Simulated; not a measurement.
Start of a relaxation of Hf2SnSe6:

```
CELL_PARAMETERS angstrom
9.79429 -1.88491 0.00000
9.79429 1.88491 0.00000
0.00000 0.00000 6.41578
ATOMIC_POSITIONS crystal
Hf 0.16667 0.16667 0.00000
Hf 0.83333 0.83333 0.00000
Sn 0.50000 0.50000 0.00000
Se 0.72222 0.72222 0.75845
Se 0.38889 0.38889 0.75845
Se 0.05556 0.05556 0.75845
Se 0.61111 0.61111 0.24155
Se 0.27778 0.27778 0.24155
Se 0.94444 0.94444 0.24155
```

Theory: DFT PBE, scalar-relativistic, plane waves, PAW. Cutoff 420 eV, Gaussian smearing, Γ-centred meshes. Cell and atoms relax first on a coarse mesh and then on a converged one. In between, the cell is made exact in the group found at 0.06 Å. The steps can't lower the symmetry of their start. No spin polarisation.

A guess keeps its type if space group and coordination stay and the shape of the cell changes little (axis ratios within about 15 %, angles within 6°); the volume may change.

Q: Does it keep its structure type, or change into something else?

A: It keeps its type. The symmetry stays C2/m (No. 12). The volume per atom grows by 14.5 %, from 26.3 to 30.1 Å³. The shortest distance goes from 2.67 Å (Hf–Se and Sn–Se) to 2.64 Å (Hf–Se). Counting neighbours within 15 % of an atom's shortest distance, the start has Hf 6, Se 3, Sn 6 and the end Hf 6, Se 3, Sn 6.

Formation energies are uncorrected and refer to the elements' standard structures at the same level. The references include grey tin.

Q: At what energy does it end?

A: −0.981 eV/atom. A negative formation energy is needed for stability but isn't enough: competing phases decide.

The last run used a 10×10×6 mesh (in the run's order of axes) for its 9-atom cell and Gaussian smearing of 0.02 eV. Weakly bound directions are ill-defined at this level, which has no dispersion term. Spin–orbit coupling, which can matter for Hf, is left out. The reference form of Se is held partly by dispersion forces, which this level lacks. Symmetry constrained the relaxation, so the result can be a saddle point.

Wall time of the runs with 9 atoms in the input, where recorded: PBE single point, 27 s; PBE cell relaxation (2 runs), 4.8 to 20 min each. They ran on 4 threads of Intel Xeon at 2.5 GHz (Skylake/Cascade Lake). Launch command: `dft run input.yaml --threads 4 --pin off --max-ram 8192MiB --backend cpu --events-out ev --progress --plain --runs-dir out`. Each time covers all that its run computed. The hosts were shared with other jobs. The program was a development build.
